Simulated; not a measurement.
# Ni: relaxing cell and atoms at 5 GPa

Aim: in Ni, a known cell with elements exchanged on some sites, relax cell and atoms at 5 GPa, then read levels, charges and fields where it ends.

Method: DFT, r2SCAN, collinear spin, plane waves, PAW.

## Step 1: Geometry

Cell: a = 2.525 Å, b = 2.516 Å, c = 2.511 Å, α = 55.61°, β = 56.85°, γ = 58.68°. First neighbours, in Å: Ni1: 12 Ni at 2.35 to 2.53.

Structure file:

```
Ni
1.0
     0.05560    1.80900    1.76070
     1.81667    0.07741    1.73889
     1.78892    1.75944    0.10516
Ni
1
Cartesian
  3.4863 1.8243 1.8149
```

It starts from an earlier solution of the starting cell (checkpoint.read).

## Step 2: The walk to rest

input.yaml

```yaml
crystal:
  lattice:
    - [0.055602, 1.808999, 1.7607]
    - [1.816666, 0.077415, 1.738887]
    - [1.788924, 1.759445, 0.105157]
  atoms:
    - { symbol: Ni, position: [0.022702, 0.961974, 0.971203] }
kpoints:
  mp_grid: { grid: [9, 9, 9], shift: [0.0, 0.5, 0.5] }
magnetization:
  spin_polarized: true
scf:
  occupations: { method: fermi_dirac }
  lower_state_search: "off"
hamiltonian:
  pseudopotentials: { kind: paw }
  xc: r2scan
basis:
  ecutwfc: 500
  fft_grid_basis: typed
relax:
  max_steps: 80
  cell: { p_target: 5.0 }
  f_tol: 0.03
output:
  forces: true
  stress: true
  eigenvalues: true
  bader: true
  populations: true
  elf: true
  write_potential: true
  volumetric_format: npy
  dos:
    e_range: [-12, 8]
    de: 0.05
    projected: { site_lists: { Ni: [Ni] } }
checkpoint:
  read: saved_state
```

On the command line:

```console
> dft run input.yaml --threads 2 --pin off --max-ram 4096MiB --backend cpu --events-out ev --progress --plain --runs-dir out
```

The program printed, cut to the lines that bear on the results:

```text
Warning: RAYON_NUM_THREADS=2 ignored (pool sized by the plan → 2); use --threads N
band count auto-derived: 14 (N_el = 18.0; filled up to band 9; 13 by the electrons, moments and atoms)
[...]
Pseudopotentials: kind: paw
Pseudopotential: Ni, paw, valence charge 18, recommended cutoff 500 eV (meta_gga), Ni.paw
Functional definition: r2SCAN
[...]
Crystal: 1 atoms, lattice volume = 10.496 Å³
Basis set: ecut = 500 eV, 281 PW (Γ), exchange–correlation on 80×80×80 points (64 copies of the dense FFT grid, shifted against one another)
Bands: 14, of which v1, the nominal top of the filled ones, is band 9 counted from 1 (8 counted from 0)
Symmetry: 2 space group operations
Space group: P-1 (ITA 2), of the structure as read, at distance tolerance 2.2e-5 Å
k-points: 365 of 729
[...]
SCF iter   1: F=-5845.256822 eV  HF=-5845.095617 eV  |F-HF|=1.61e-1  |Δ(HF+E_count)|=         —  Δρ=1.84e-2 (↑1.07e-2 ↓1.84e-2)  dr2=1.98e-3  dr2_τ=9.98e-5  dr2_m=1.41e-2  M=0.696 μB ∫|m|=0.848 μB  β_m=0.30  ethr=1.11e-5  ⟨swp⟩=1.8  Hψ=77523  notcnv=0
[...]
relax step   1: F+E_penalty+E_count = -5845.26697343 eV  Δ(F+E_penalty+E_count) = +0.000e0 eV  max|allowed force component| = 0.000e0 eV/Å  Δτ_max = 0.0000 Å  P = +2.073 GPa  Ω = 10.496 Å³  (9 SCF iters, dr2 threshold 1.00e-7 eV, accepted)
[...]
relax step   3: F+E_penalty+E_count = -5845.30566789 eV  Δ(F+E_penalty+E_count) = -1.379e-2 eV  max|allowed force component| = 0.000e0 eV/Å  Δτ_max = 0.0000 Å  P = +6.070 GPa  Ω = 10.252 Å³  energy of the carried Pulay correction = +2.684e-4 eV  (9 SCF iters, dr2 threshold 1.00e-7 eV, accepted)
[...]
relax step   4: F+E_penalty+E_count = -5845.30780142 eV  Δ(F+E_penalty+E_count) = -2.134e-3 eV  max|allowed force component| = 0.000e0 eV/Å  Δτ_max = 0.0000 Å  P = +4.814 GPa  Ω = 10.306 Å³  energy of the carried Pulay correction = +2.010e-4 eV  (8 SCF iters, dr2 threshold 1.00e-7 eV, accepted)
```

## Step 3: More of the same log

Output, continued:

```text
Crystal: 1 atoms, lattice volume = 10.299 Å³
iter 1 solved again at ethr=3.01e-8 eV; its pass at ethr=3.10e-3 eV (dr2=5.42e-6 eV) is discarded
SCF iter   1: F=-5845.307593 eV  HF=-5845.307552 eV  |F-HF|=4.11e-5  |Δ(HF+E_count)|=         —  Δρ=2.74e-4 (↑1.98e-4 ↓2.74e-4)  dr2=4.76e-6  dr2_τ=7.80e-6  dr2_m=3.24e-6  M=0.710 μB ∫|m|=0.872 μB  β_m=0.30  ethr=3.01e-8  ⟨swp⟩=3.4  Hψ=81966  notcnv=0
preconditioner: auto → none  [metal: Δε(μ)=0.022 eV  Ē_g=18.240 eV  σ=0.100 eV  W_gap=0.06  n_scr=0 (ndim 8)  ℏωp=36.6 eV  f_vac=0.000  D(μ)=1.22/eV (n_scr^D=14)]
SCF iter   2: F=-5845.307598 eV  HF=-5845.307597 eV  |F-HF|=5.07e-7  |Δ(HF+E_count)|=   4.53e-5  Δρ=2.23e-4 (↑2.23e-4 ↓9.68e-5)  dr2=2.57e-6  dr2_τ=2.81e-8  dr2_m=1.47e-6  M=0.710 μB ∫|m|=0.872 μB  β_m=0.29  ethr=2.64e-8  ⟨swp⟩=2.0  Hψ=16947  notcnv=0
SCF iter   3: F=-5845.307600 eV  HF=-5845.307598 eV  |F-HF|=1.79e-6  |Δ(HF+E_count)|=   6.59e-7  Δρ=1.25e-4 (↑1.25e-4 ↓1.12e-4)  dr2=1.04e-7  dr2_τ=1.67e-8  dr2_m=1.18e-6  M=0.710 μB ∫|m|=0.872 μB  β_m=0.32  ethr=1.43e-8  ⟨swp⟩=2.9  Hψ=17089  notcnv=0
SCF iter   4: F=-5845.307600 eV  HF=-5845.307599 eV  |F-HF|=3.61e-7  |Δ(HF+E_count)|=   1.49e-6  Δρ=6.78e-5 (↑5.64e-5 ↓6.78e-5)  dr2=7.73e-8  dr2_τ=4.81e-9  dr2_m=3.18e-7  M=0.710 μB ∫|m|=0.872 μB  β_m=0.44  ethr=5.56e-10  ⟨swp⟩=12.0  Hψ=91370  notcnv=0
iter 5 did not close the SCF: its close was put off for a magnetic moment that had not settled (scf_convergence_deferred on its scf_iter line)
SCF iter   5: F=-5845.307600 eV  HF=-5845.307600 eV  |F-HF|=3.30e-8  |Δ(HF+E_count)|=   4.17e-7  Δρ=2.95e-5 (↑1.10e-5 ↓2.95e-5)  dr2=7.13e-8  dr2_τ=1.62e-10  dr2_m=1.64e-8  M=0.710 μB ∫|m|=0.872 μB  β_m=0.72  ethr=4.30e-10  ⟨swp⟩=9.9  Hψ=73880  notcnv=0
SCF iter   6: F=-5845.307600 eV  HF=-5845.307600 eV  |F-HF|=6.21e-10  |Δ(HF+E_count)|=   4.84e-9  Δρ=2.83e-6 (↑2.63e-6 ↓2.83e-6)  dr2=2.85e-10  dr2_τ=8.14e-12  dr2_m=5.33e-10  M=0.710 μB ∫|m|=0.872 μB  ethr=3.96e-10  ⟨swp⟩=8.1  Hψ=70410  notcnv=0
SCF 5 converged in 6 iterations: F = -5845.307600 eV  dr2 = 2.85e-10
relax step   5: F+E_penalty+E_count = -5845.30759972 eV  Δ(F+E_penalty+E_count) = +2.017e-4 eV  max|allowed force component| = 0.000e0 eV/Å  Δτ_max = 0.0000 Å  P = +4.999 GPa  Ω = 10.299 Å³  energy of the carried Pulay correction = +2.097e-4 eV  (6 SCF iters, dr2 threshold 1.00e-7 eV, accepted)
Basis set: ecut = 500 eV, 259 PW (Γ), exchange–correlation on 72×72×72 points (64 copies of the dense FFT grid, shifted against one another)
Initial wavefunctions: pseudopotential atomic-orbital guess (no wavefunctions were taken with the density)
iter 1 solved again at ethr=3.76e-8 eV; its pass at ethr=3.10e-3 eV (dr2=6.76e-6 eV) is discarded
SCF iter   1: F=-5845.307577 eV  HF=-5845.307556 eV  |F-HF|=2.15e-5  |Δ(HF+E_count)|=         —  Δρ=1.41e-4 (↑1.32e-4 ↓1.41e-4)  dr2=4.24e-7  dr2_τ=6.28e-7  dr2_m=1.29e-7  M=0.710 μB ∫|m|=0.872 μB  β_m=0.30  ethr=3.76e-8  ⟨swp⟩=3.2  Hψ=88609  notcnv=0
SCF iter   2: F=-5845.307576 eV  HF=-5845.307565 eV  |F-HF|=1.12e-5  |Δ(HF+E_count)|=   9.47e-6  Δρ=9.72e-5 (↑9.06e-5 ↓9.72e-5)  dr2=1.89e-7  dr2_τ=1.91e-7  dr2_m=6.41e-8  M=0.710 μB ∫|m|=0.872 μB  β_m=0.62  ethr=2.35e-9  ⟨swp⟩=2.1  Hψ=15557  notcnv=0
SCF iter   3: F=-5845.307576 eV  HF=-5845.307576 eV  |F-HF|=2.87e-8  |Δ(HF+E_count)|=   1.12e-5  Δρ=1.56e-5 (↑6.36e-6 ↓1.56e-5)  dr2=1.57e-8  dr2_τ=7.60e-10  dr2_m=4.92e-9  M=0.710 μB ∫|m|=0.872 μB  β_m=0.71  ethr=1.05e-9  ⟨swp⟩=2.3  Hψ=16400  notcnv=0
SCF iter   4: F=-5845.307576 eV  HF=-5845.307576 eV  |F-HF|=5.20e-9  |Δ(HF+E_count)|=   2.54e-8  Δρ=8.14e-6 (↑8.14e-6 ↓6.09e-6)  dr2=6.29e-9  dr2_τ=1.65e-10  dr2_m=1.33e-9  M=0.710 μB ∫|m|=0.872 μB  β_m=0.78  ethr=8.72e-11  ⟨swp⟩=2.1  Hψ=14417  notcnv=0
SCF iter   5: F=-5845.307576 eV  HF=-5845.307576 eV  |F-HF|=1.81e-8  |Δ(HF+E_count)|=   1.36e-8  Δρ=1.36e-5 (↑5.53e-6 ↓1.36e-5)  dr2=2.00e-8  dr2_τ=3.41e-11  dr2_m=1.76e-9  M=0.710 μB ∫|m|=0.872 μB  β_m=0.62  ethr=3.50e-11  ⟨swp⟩=2.0  Hψ=16788  notcnv=0  recentre
SCF iter   6: F=-5845.307576 eV  HF=-5845.307576 eV  |F-HF|=3.52e-10  |Δ(HF+E_count)|=   3.50e-9  Δρ=3.08e-6 (↑1.75e-6 ↓3.08e-6)  dr2=1.67e-10  dr2_τ=5.93e-12  dr2_m=5.01e-10  M=0.710 μB ∫|m|=0.872 μB  β_m=0.81  ethr=3.50e-11  ⟨swp⟩=2.4  Hψ=15661  notcnv=0
SCF iter   7: F=-5845.307576 eV  HF=-5845.307576 eV  |F-HF|=6.64e-11  |Δ(HF+E_count)|=  5.39e-10  Δρ=1.15e-6 (↑6.78e-7 ↓1.15e-6)  dr2=8.65e-11  dr2_τ=1.71e-12  dr2_m=3.20e-11  M=0.710 μB ∫|m|=0.872 μB  β_m=0.87  ethr=1.00e-12  ⟨swp⟩=2.0  Hψ=16955  notcnv=0
SCF iter   8: F=-5845.307576 eV  HF=-5845.307576 eV  |F-HF|=0.00e0  |Δ(HF+E_count)|=  9.64e-11  Δρ=2.93e-7 (↑1.08e-7 ↓2.93e-7)  dr2=4.20e-12  dr2_τ=4.05e-14  dr2_m=2.05e-12  M=0.710 μB ∫|m|=0.872 μB  ethr=1.00e-12  ⟨swp⟩=5.1  Hψ=49996  notcnv=0
SCF 6 converged in 8 iterations: F = -5845.307576 eV  dr2 = 4.20e-12
relax step   6: F+E_penalty+E_count = -5845.30757635 eV  Δ(F+E_penalty+E_count) = +2.337e-5 eV  max|allowed force component| = 0.000e0 eV/Å  Δτ_max = 0.0000 Å  P = +4.969 GPa  Ω = 10.299 Å³  stress off target by 9.44e-2 GPa  SCF on the basis re-selected at this cell (its energy is not comparable with the rows above)  (8 SCF iters)
basis re-selected at this cell: Δ(F+E_penalty+E_count) = +2.337e-5 eV, ΔP = -0.030 GPa vs the last step (what re-selecting the basis moved, of the pressure what is left beyond the Pulay correction that the steps carried, after the strain that the cell walked since its last selection, with what the two solves' SCF thresholds leave and, on support functions, any second-order correction that the steps lacked; it is no measure of the basis error at this ecutwfc). The dense FFT grid was sized anew with the basis: this SCF ran on 18×18×18 points, the steps before it on 20×20×20, so part of this shift can come from that change (see relax.cell in the input reference). This SCF's stress stands 9.44e-2 GPa from its target on what of the cell is left free (relax.cell.stress_tol is 5.00e-2 GPa) and its largest allowed force component is 0.00e0 eV/Å (relax.f_tol is 3.00e-2 eV/Å): not within both, so this SCF does not close the relaxation
Crystal: 1 atoms, lattice volume = 10.298 Å³
iter 1 solved again at ethr=1.04e-9 eV; its pass at ethr=3.10e-3 eV (dr2=1.86e-7 eV) is discarded
SCF iter   1: F=-5845.307538 eV  HF=-5845.307534 eV  |F-HF|=3.24e-6  |Δ(HF+E_count)|=         —  Δρ=6.87e-5 (↑5.60e-5 ↓6.87e-5)  dr2=2.51e-7  dr2_τ=6.15e-7  dr2_m=2.39e-7  M=0.710 μB ∫|m|=0.872 μB  β_m=0.30  ethr=1.04e-9  ⟨swp⟩=3.1  Hψ=73508  notcnv=0
preconditioner: auto → none  [metal: Δε(μ)=0.023 eV  Ē_g=18.242 eV  σ=0.100 eV  W_gap=0.06  n_scr=0 (ndim 8)  ℏωp=36.6 eV  f_vac=0.000  D(μ)=1.22/eV (n_scr^D=14)]
SCF iter   2: F=-5845.307538 eV  HF=-5845.307538 eV  |F-HF|=1.57e-7  |Δ(HF+E_count)|=   3.44e-6  Δρ=5.58e-5 (↑5.58e-5 ↓3.12e-5)  dr2=9.07e-8  dr2_τ=2.34e-9  dr2_m=1.35e-7  M=0.710 μB ∫|m|=0.872 μB  β_m=0.35  ethr=1.04e-9  ⟨swp⟩=2.0  Hψ=16947  notcnv=0
SCF iter   3: F=-5845.307538 eV  HF=-5845.307538 eV  |F-HF|=8.72e-8  |Δ(HF+E_count)|=   1.23e-7  Δρ=3.80e-5 (↑2.82e-5 ↓3.80e-5)  dr2=2.96e-8  dr2_τ=1.20e-9  dr2_m=8.61e-8  M=0.710 μB ∫|m|=0.872 μB  β_m=0.44  ethr=5.04e-10  ⟨swp⟩=2.5  Hψ=15690  notcnv=0
iter 4 did not close the SCF: its close was put off for a magnetic moment that had not settled (scf_convergence_deferred on its scf_iter line)
SCF iter   4: F=-5845.307538 eV  HF=-5845.307538 eV  |F-HF|=1.69e-9  |Δ(HF+E_count)|=   1.09e-7  Δρ=1.09e-5 (↑5.78e-6 ↓1.09e-5)  dr2=2.32e-9  dr2_τ=1.78e-10  dr2_m=5.83e-9  M=0.710 μB ∫|m|=0.872 μB  β_m=0.48  ethr=1.24e-10  ⟨swp⟩=8.1  Hψ=58244  notcnv=0
SCF iter   5: F=-5845.307538 eV  HF=-5845.307538 eV  |F-HF|=3.98e-10  |Δ(HF+E_count)|=   2.43e-9  Δρ=5.26e-6 (↑3.28e-6 ↓5.26e-6)  dr2=1.34e-9  dr2_τ=1.09e-11  dr2_m=1.04e-9  M=0.710 μB ∫|m|=0.872 μB  ethr=1.29e-11  ⟨swp⟩=5.9  Hψ=56425  notcnv=0
SCF 7 converged in 5 iterations: F = -5845.307538 eV  dr2 = 1.34e-9
relax step   7: F+E_penalty+E_count = -5845.30753797 eV  Δ(F+E_penalty+E_count) = +3.839e-5 eV  max|allowed force component| = 0.000e0 eV/Å  Δτ_max = 0.0000 Å  P = +5.003 GPa  Ω = 10.298 Å³  energy of the carried Pulay correction = +1.540e-6 eV  (5 SCF iters, dr2 threshold 2.23e-8 eV, accepted)
iter 1 solved again at ethr=4.21e-8 eV; its pass at ethr=3.10e-3 eV (dr2=7.57e-6 eV) is discarded
SCF iter   1: F=-5845.307538 eV  HF=-5845.307538 eV  |F-HF|=6.79e-10  |Δ(HF+E_count)|=         —  Δρ=5.19e-6 (↑3.75e-6 ↓5.19e-6)  dr2=1.35e-9  dr2_τ=5.40e-11  dr2_m=1.06e-9  M=0.710 μB ∫|m|=0.872 μB  β_m=0.30  ethr=4.21e-8  ⟨swp⟩=3.2  Hψ=88404  notcnv=0
SCF iter   2: F=-5845.307538 eV  HF=-5845.307538 eV  |F-HF|=6.49e-10  |Δ(HF+E_count)|=   8.48e-7  Δρ=3.37e-6 (↑3.37e-6 ↓2.71e-6)  dr2=2.70e-10  dr2_τ=1.58e-11  dr2_m=6.18e-10  M=0.710 μB ∫|m|=0.872 μB  β_m=0.47  ethr=7.48e-12  ⟨swp⟩=3.2  Hψ=22319  notcnv=0
SCF iter   3: F=-5845.307538 eV  HF=-5845.307538 eV  |F-HF|=2.37e-10  |Δ(HF+E_count)|=  7.39e-10  Δρ=3.56e-6 (↑1.06e-6 ↓3.56e-6)  dr2=5.74e-10  dr2_τ=4.23e-12  dr2_m=3.86e-10  M=0.710 μB ∫|m|=0.872 μB  β_m=0.52  ethr=1.50e-12  ⟨swp⟩=2.5  Hψ=16774  notcnv=0
SCF iter   4: F=-5845.307538 eV  HF=-5845.307538 eV  |F-HF|=3.37e-11  |Δ(HF+E_count)|=  2.23e-10  Δρ=1.19e-6 (↑1.19e-6 ↓5.59e-7)  dr2=6.65e-11  dr2_τ=8.55e-13  dr2_m=4.21e-11  M=0.710 μB ∫|m|=0.872 μB  β_m=0.67  ethr=1.50e-12  ⟨swp⟩=2.3  Hψ=16886  notcnv=0
SCF iter   5: F=-5845.307538 eV  HF=-5845.307538 eV  |F-HF|=4.82e-11  |Δ(HF+E_count)|=  6.00e-11  Δρ=7.77e-7 (↑3.31e-7 ↓7.77e-7)  dr2=5.15e-11  dr2_τ=2.77e-13  dr2_m=9.22e-12  M=0.710 μB ∫|m|=0.872 μB  β_m=0.71  ethr=1.00e-12  ⟨swp⟩=2.6  Hψ=15737  notcnv=0
SCF iter   6: F=-5845.307538 eV  HF=-5845.307538 eV  |F-HF|=9.09e-13  |Δ(HF+E_count)|=    0.00e0  Δρ=2.35e-7 (↑1.08e-7 ↓2.35e-7)  dr2=3.25e-12  dr2_τ=3.13e-14  dr2_m=1.06e-12  M=0.710 μB ∫|m|=0.872 μB  ethr=1.00e-12  ⟨swp⟩=4.9  Hψ=47424  notcnv=0
SCF 8 converged in 6 iterations: F = -5845.307538 eV  dr2 = 3.25e-12
relax step   8: F+E_penalty+E_count = -5845.30753754 eV  Δ(F+E_penalty+E_count) = +4.265e-7 eV  max|allowed force component| = 0.000e0 eV/Å  Δτ_max = 0.0000 Å  P = +5.004 GPa  Ω = 10.298 Å³  stress off target by 1.13e-2 GPa  SCF on the basis re-selected at this cell (its energy is not comparable with the rows above)  (6 SCF iters)
basis re-selected at this cell: Δ(F+E_penalty+E_count) = +4.265e-7 eV, ΔP = +0.000 GPa vs the last step (what re-selecting the basis moved, of the pressure what is left beyond the Pulay correction that the steps carried, after the strain that the cell walked since its last selection, with what the two solves' SCF thresholds leave and, on support functions, any second-order correction that the steps lacked; it is no measure of the basis error at this ecutwfc). This SCF's stress stands 1.13e-2 GPa from its target on what of the cell is left free (relax.cell.stress_tol is 5.00e-2 GPa) and its largest allowed force component is 0.00e0 eV/Å (relax.f_tol is 3.00e-2 eV/Å): within both
SCF converged after 6 iterations
Magnetization: 0.7102 μB (9.3551 up, 8.6449 down)
Absolute magnetization: 0.8734 μB (∫|ρ↑−ρ↓|, with the PAW one-centre terms)
Spin contamination: 0.0194 ħ² per cell (⟨S²⟩ above its minimum at these occupations)
Per-site moments (μB) at R_I (Å): [(0.7757463968188569, 1.0060901263353546)]
Free energy (F): -5845.307538 eV
Harris-Foulkes:  -5845.307538 eV  (|F-HF|=9.09e-13)
Internal energy: -5845.267742 eV  (E = F + TS)
E sigma→0 (E₀):  -5845.287640 eV
Entropy (-TS):   -0.039795 eV (-39.795 meV/atom)
Fermi energy:    19.391673 eV
--- Per-component energies (eV) ---
  E_band       = -289.526346
  E_kinetic    = 282.763056
  E_local      = -3351.969903  (includes V_loc(G=0)·N_el)
  E_nonlocal   = 640.021740
  E_hartree    = 1404.121277
  E_xc         = -79.186820
  E_vxc        = -117.589629  (∫ρ·V_xc dr)
  E_paw        = -1643.806342  (= ΣΔE_a)
  E_vpaw       = -559.722804  (= ΣTr[D̂ρ^β])
  E_aug_tail   = 0.000249  (compensation charges beyond the density's cutoff)
  E_vtau       = 8.728267  (kinetic-family band-sum trace: ∫τ·v_τ [+ j·A + Jᵃ·Aᵃ] dr)
  E_ewald      = -3096.910929
  E_core_change = -0.300069  (= ΣΔE_core)
  E_smearing   = -0.039795  (= −TS)
  E_closure    = -0.000000  (closes the sum)
  Σ components = -5845.307538   (vs F -5845.307538, Δ=0.00e0)
--- Forces (eV/Å), atoms counted from 1 ---
  atom   1  Ni     0.00000000     0.00000000     0.00000000
  max |Σ_I F_I| component: 0.00e0 eV/Å
--- Stress (GPa, compression-positive) ---
        4.993739       0.000023      -0.000079
        0.000023       5.008921      -0.002878
       -0.000079      -0.002878       5.007926
  P = ⅓ Tr σ = 5.0035 GPa (50.035 kbar)
--- Band table (eV; the first three rows and the last of 730) ---
  k-point 0 ↑: bands = ["-88.4412", "-47.2182", "-47.1831", "-47.1831", "9.6407", "16.2472", "16.3400", "16.3401", "17.6071", "17.7130", "43.7830", "47.3706", "47.3717", "47.8312"]
  k-point 1 ↑: bands = ["-88.4331", "-47.2579", "-47.1987", "-47.1927", "10.4821", "16.0426", "16.5063", "16.5114", "17.4895", "17.7375", "40.2305", "44.5886", "45.5715", "48.9295"]
  k-point 2 ↑: bands = ["-88.4190", "-47.3392", "-47.2167", "-47.2060", "12.1014", "15.9091", "16.5618", "16.6116", "17.6567", "17.8940", "34.3025", "43.5814", "44.4638", "48.5532"]
  k-point 364 ↓: bands = ["-87.0923", "-46.1866", "-45.9475", "-45.9426", "14.4556", "17.1429", "17.3630", "18.1805", "19.6113", "20.0332", "26.2035", "41.8190", "44.9381", "45.0030"]
--- Relaxed structure (6 steps of the walk, 6 accepted, 2 SCFs on fresh bases) ---
  F+E_penalty+E_count = -5845.30753754 eV   max|allowed force component| = 0.000e0 eV/Å   (the final SCF, on the basis selected at the relaxed cell)
  cell:  # Å, volume = 10.2975 Å³
    - [9.922087287876635e-5, 1.7246652606147335, 1.724678561462216]
    - [1.7310814723427164, -7.236630853044157e-6, 1.7245855858890577]
    - [1.7310286386097646, 1.7246255216129522, -5.753778924487418e-5]
  atoms:
    - { symbol: Ni, position: [0.022702000000000222, 0.9619739999999999, 0.9712029999999999] }
--- Löwdin populations: 1 site ---
  site symbol       q [e]    m [muB]
     0     Ni     17.7778     0.7583
  spilling = 0.012347 (of n_electrons = 18.000000)
--- Bader charges: 1 site ---
  site symbol  charge [e]  shift [e]    m [muB]
     0     Ni      0.0000     0.0000     0.7102
  estimated error of the sums over rays = 6.0e-7 e
```

Run time: 2 min. Hardware: 2 threads of an x86-64 CPU, shared host; peak memory 0.52 GiB.

Relaxation path:

| step | energy from step 1 (eV/cell) | largest force component (eV/Å) | pressure (GPa) | volume (Å³) |
| --- | --- | --- | --- | --- |
| 1 | 0.0000 | 0.0000 | 2.07 | 10.50 |
| 2 | -0.0249 | 0.0000 | 3.82 | 10.37 |
| 3 | -0.0387 | 0.0000 | 6.07 | 10.25 |
| 4 | -0.0408 | 0.0000 | 4.81 | 10.31 |
| 5 | -0.0406 | 0.0000 | 5.00 | 10.30 |
| 6 | -0.0406 | 0.0000 | 4.97 | 10.30 |
| 7 | -0.0406 | 0.0000 | 5.00 | 10.30 |
| 8 | -0.0406 | 0.0000 | 5.00 | 10.30 |

Step 1 is the start. Steps 6, 8 repeat the geometry before on a plane-wave basis chosen anew for that cell, so the energy can jump there without any move; the table keeps such jumps.

| input's cell | before | after | change |
| --- | --- | --- | --- |
| a (Å) | 2.525 | 2.439 | -3.4 % |
| b (Å) | 2.516 | 2.444 | -2.9 % |
| c (Å) | 2.511 | 2.444 | -2.7 % |
| α (°) | 55.61 | 59.88 | +4.27° |
| β (°) | 56.85 | 60.06 | +3.21° |
| γ (°) | 58.68 | 60.06 | +1.38° |
| volume (Å³/atom) | 10.50 | 10.30 | -1.9 % |

At a target of 5 GPa the walk lowers the enthalpy E + PV, so the energy alone may rise.

## Step 4: Total and projected density of states

States per cell by energy window, from dos.tsv and pdos.tsv (tetrahedra; eV from the Fermi level):

| from | to | total | up | down | Ni s | Ni d |
| --- | --- | --- | --- | --- | --- | --- |
| -8.0 | -7.0 | 0.12 | 0.06 | 0.06 | 0.11 | 0.01 |
| -7.0 | -6.0 | 0.19 | 0.10 | 0.09 | 0.15 | 0.04 |
| -6.0 | -5.0 | 0.54 | 0.37 | 0.17 | 0.22 | 0.31 |
| -5.0 | -4.0 | 1.30 | 0.83 | 0.48 | 0.15 | 1.12 |
| -4.0 | -3.0 | 1.72 | 1.03 | 0.69 | 0.05 | 1.61 |
| -3.0 | -2.0 | 2.13 | 1.14 | 0.99 | 0.06 | 1.99 |
| -2.0 | -1.0 | 2.69 | 1.52 | 1.18 | 0.05 | 2.61 |
| -1.0 | 0.0 | 1.12 | 0.24 | 0.87 | 0.05 | 1.05 |
| 0.0 | 1.0 | 0.92 | 0.15 | 0.77 | 0.08 | 0.80 |
| 1.0 | 2.0 | 0.30 | 0.13 | 0.17 | 0.09 | 0.14 |
| 2.0 | 3.0 | 0.27 | 0.12 | 0.15 | 0.09 | 0.09 |
| 3.0 | 4.0 | 0.24 | 0.11 | 0.13 | 0.07 | 0.05 |
| 4.0 | 5.0 | 0.19 | 0.09 | 0.10 | 0.05 | 0.03 |

## Step 5: Who holds the electrons, and the spin

Gathered by element (positive charge: electrons given up): Löwdin charges also hold the electrons that the projection spills.

| element | atoms | Bader charge (e) | Bader volume (Å³) | Löwdin charge (e) | Bader moment, size (μB) |
| --- | --- | --- | --- | --- | --- |
| Ni | 1 | 0.00 | 10.3 | +0.22 | 0.71 |

The Löwdin projection spills 1.2 % of the electrons and depends on the orbitals chosen; where it disagrees with Bader's partition, neither is an observable.

The main site moments: Ni1 up.

## Step 6: Real-space fields

Maps in the plane spanned by b and c at height 0.023 along a (axes of the input's cell), one cell: b runs left to right (8 points from zero), c bottom to top (8 points), 60° apart. Near the nuclei they are pseudo-fields.

Valence density. Ten steps from '0' (0.29 e/Å³) to '9' (50.20 e/Å³), finer at the low end (step k begins (100^(k/10) - 1)/99 of the way up):
```
98400037
66410003
12200000
00000000
00000011
20000244
73000268
96200269
```

Spin density. Values in e/Å³, 8 rows by 8 columns:
```
 2.30  1.15  0.20  0.01 -0.02  0.00  0.14  0.93
 0.46  0.47  0.16  0.02 -0.01 -0.02  0.01  0.14
 0.05  0.08  0.05  0.00 -0.02 -0.02 -0.02  0.00
-0.01  0.00  0.00 -0.01 -0.02 -0.01 -0.01 -0.02
-0.01 -0.02 -0.02 -0.02 -0.01  0.01  0.03  0.01
 0.09  0.00 -0.02 -0.02  0.00  0.06  0.19  0.23
 0.72  0.14  0.00 -0.02  0.00  0.10  0.55  1.29
 2.84  0.68  0.08 -0.01 -0.01  0.05  0.50  2.46
```

Atoms within 0.2 Å of the plane, in fractions of b and c: Ni at (0.96, 0.97).

Scans along the contacts give these minima of the density:

| contact | length (Å) | minimum at (fraction) | density (e/Å³) | ELF |
| --- | --- | --- | --- | --- |
| Ni1–Ni1 | 2.439 | 0.50 | 0.347 | 0.24 |

```
fraction  Ni1–Ni1
     0.2     8.54
     0.3     1.58
     0.4    0.471
     0.5    0.347
     0.6    0.472
     0.7     1.59
     0.8     8.54
```

(Smooth valence density in e/Å³ at fractions of each contact.)

[end of part 1 of 2]
